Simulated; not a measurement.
A relaxed cell of Zn2Cd3O5 is given with its symmetry left out. The cell was found from a structure generator's guess, not taken from experiment.

All numbers below come from DFT PBE, scalar-relativistic, plane waves, PAW. Cutoff 420 eV, Γ-centred mesh, Gaussian smearing, no spin polarisation.

```
Zn Cd O
1.0
    -1.64225    1.64225   11.43741
     1.64225   -1.64225   11.43741
     1.64225    1.64225  -11.43741
Zn Cd O
2 3 5
Direct
  0.59786 0.59786 0.00000
  0.40214 0.40214 0.00000
  0.00000 0.00000 0.00000
  0.19801 0.19801 0.00000
  0.80199 0.80199 0.00000
  0.09875 0.09875 0.00000
  0.69289 0.69289 0.00000
  0.30711 0.30711 0.00000
  0.90125 0.90125 0.00000
  0.50000 0.50000 0.00000
```

The zero of energy is the elements' standard structures at the same level (O₂ as a molecule); no fitted shifts are applied.

(1) What space group does it have?

(2) What is its formation energy per atom?

(3) Is it a metal?

Answers

(1) I4/mmm (No. 139), with Zn and Cd ordered on rock salt sites. Conventional cell: a = 3.284 Å, c = 22.875 Å. Zn has 6 O at 2.17–2.32 Å; around Cd on a site of symmetry 4/mmm lie 6 O at 2.26–2.32 Å; Cd on a site of symmetry 4mm is surrounded by 5 O at 2.27–2.33 Å and 1 O at 2.50 Å; around O on a site of symmetry 4mm lie 2 Cd at 2.26–2.27 Å and 4 Zn at 2.32 Å; 2 more sites not described.

(2) −1.04 eV/atom.

(3) Yes, bands cross the Fermi level on the 16×16×16 mesh, though with few states there, as in a semimetal.

The last run used a 16×16×16 mesh for its 10-atom cell and Gaussian smearing of 0.10 eV. The zero gap may come from the functional, which often closes small gaps. Symmetry constrained the relaxation, so the result can be a saddle point. Another cell of Zn2Cd3O5 relaxed alike, in C2, lies 26 meV/atom lower, so this cell isn't the stable form at this level.

Wall times with 10 atoms in the input, where recorded: PBE single point (3 runs), 14 to 67 s each; PBE cell relaxation (3 runs), 90 s to 7.4 min each. They ran on 4 threads of Intel Xeon at 2.5 GHz (Skylake/Cascade Lake). Launch command: `dft run input.yaml --threads 4 --pin off --max-ram 8192MiB --backend cpu --events-out ev --progress --plain --runs-dir out`. This isn't a like-for-like benchmark. The hosts were shared, so the times are rough. The program was a development build.
